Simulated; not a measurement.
**Energy ranking of Tb5C structures**

Computed with DFT PBE, scalar-relativistic, plane waves, PAW, and for the lanthanide a 4f-in-core norm-conserving potential. All cells share a 690 eV cutoff and Γ-centred k meshes spaced at most about 0.3 Å⁻¹ (about 0.25 or finer for metals, 2π included). No spin polarisation.

Energies over the elements count from the elements' standard structures at the same level, with no fitted energy shifts.

All energies are static (0 K, no zero-point motion). Larger cells and other orderings weren't all tried, so the list isn't exhaustive. The reference form of C is held partly by dispersion forces, which this level lacks.

Invented guesses were relaxed alike, and ends that match in structure were merged. ΔE counts from the first row. Coordination counts Tb atoms around C (those within 1.25 times the shortest such distance or 1.15 times the sum of covalent radii, 1.27 where that leaves under three; a plus sign parts nearer from farther groups; the shortest distance is added where it exceeds 1.18 times the sum of covalent radii). The ends were matched against large subsets of the Crystallography Open Database and the Materials Project, so a missing match doesn't prove that a structure is unreported.

```
#         reached from  type and space group  atoms  Å³/atom       coordination  ΔE (meV/atom)  gap on mesh (eV)  in databases
1   Mg5Sn type (P-62m)       P-62m (No. 189)      6     29.5                C 6              0              0.00      no match
2          random cell      P6/mmm (No. 191)      6     46.2                C 2            762              0.00      no match
3   Be5Au type (F-43m)       F-43m (No. 216)      6     29.6    C 16 from 3.7 Å            902              0.00      no match
4  LaIr5 type (P6/mmm)      P6/mmm (No. 191)      6     32.2  C 6+12 from 3.5 Å           1157              0.00      no match
```

The lowest: Space group P-62m (No. 189), hexagonal, a = 7.626 Å, c = 3.512 Å. Around Tb on a site of symmetry m2m lie 2 C at 2.53 Å, 2 Tb at 3.15 Å and 6 Tb at 3.45–3.51 Å; around Tb on a site of symmetry -6 lie 8 Tb at 3.45–3.51 Å; around C lie 6 Tb at 2.53 Å. Its energy over the elements is +0.42 eV/atom. It can't be a ground state, since the elements alone are lower. An observed structure of this formula, if there is one, may be missing.

```
Tb C
1.0
     7.62598    0.00000    0.00000
    -3.81299    6.60429    0.00000
     0.00000    0.00000    3.51199
Tb C
5 1
Direct
  0.00000 0.23872 0.00000
  0.76128 0.76128 0.00000
  0.23872 0.00000 0.00000
  0.66667 0.33333 0.50000
  0.33333 0.66667 0.50000
  0.00000 0.00000 0.50000
```

The second: Space group P6/mmm (No. 191), hexagonal, a = 5.639 Å, c = 10.063 Å. Tb on a site of symmetry 6/mmm has 2 Tb at 2.97 Å and 6 Tb at 3.26 Å; around Tb on a site of symmetry -6m2 lie 6 Tb at 3.26 Å; Tb on a site of symmetry 6mm is surrounded by 1 C at 2.06 Å, 1 Tb at 2.97 Å and 1 Tb at 4.12 Å; C is surrounded by 2 Tb at 2.06 Å. Counting Tb atoms around C, the first has C 6 and the second has C 2. Cells relaxed within their symmetry can be saddle points.

```
CELL_PARAMETERS angstrom
5.63871 0.00000 0.00000
-2.81936 4.88327 0.00000
0.00000 0.00000 10.06336
ATOMIC_POSITIONS crystal
Tb 0.00000 0.00000 0.00000
Tb 0.33333 0.66667 0.00000
Tb 0.66667 0.33333 0.00000
Tb 0.00000 0.00000 0.29525
Tb 0.00000 0.00000 0.70475
C 0.00000 0.00000 0.50000
```

Some candidate types were left out of the draw beforehand, so a known form may be missing.

The lanthanide is trivalent by construction, without f bands, f moments or other valences. The reference runs of the other elements, and any phases without the lanthanide, used 420 eV, which shifts energies against them by under 10 meV/atom. The lanthanide's reference is the lowest of its hcp, dhcp and fcc cells.
